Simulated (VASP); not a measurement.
CrTe:

```xyz
2
Lattice="3.5592 0.0000 0.0000 0.0000 3.5592 0.0000 0.0000 0.0000 3.5592" Properties=species:S:1:pos:R:3 pbc="T T T"
Cr    0.0000    0.0000    0.0000
Te    1.7796    1.7796    1.7796
```

The cell comes from a database or a generator and needn't be the stable form of this composition.

Base run:

* Program: VASP 6.6.1
* Functional: LDA
* Potentials or basis: VASP PAW LDA potentials, release 64 (Cr_pv, Te)
* Cutoff: 520 eV
* k mesh: 6 × 6 × 6
* Occupations: fermi-dirac, width 0.05 eV
* Spin: collinear spin, ferromagnetic start
* Starting moments: [3.0, 0.0] μB

Its results: net moment 3.82 μB per cell; site moments Cr +3.62; Te -0.17 μB.

Task: The run is repeated on the same cell with these changes: hubbard terms from none to Cr d U = 5 eV. What comes out?

Result: Net moment 4.15 μB per cell; site moments Cr +4.12; Te -0.30 μB.

Caveats: a cell with one magnetic atom can't hold antiferromagnetic order, which such compounds often take; the U is typed as a test and isn't derived for this compound (some runs).

Timing: of two timed runs behind this (inputs of 2 atoms), the shorter needed 57 s of wall time and the longer 62 s, on one MPI rank of AMD EPYC 7R43 (Zen 3). Launch command: `mpirun -np 1 vasp_std > vasp.out`. The hosts were shared with other jobs, which can slow a run.
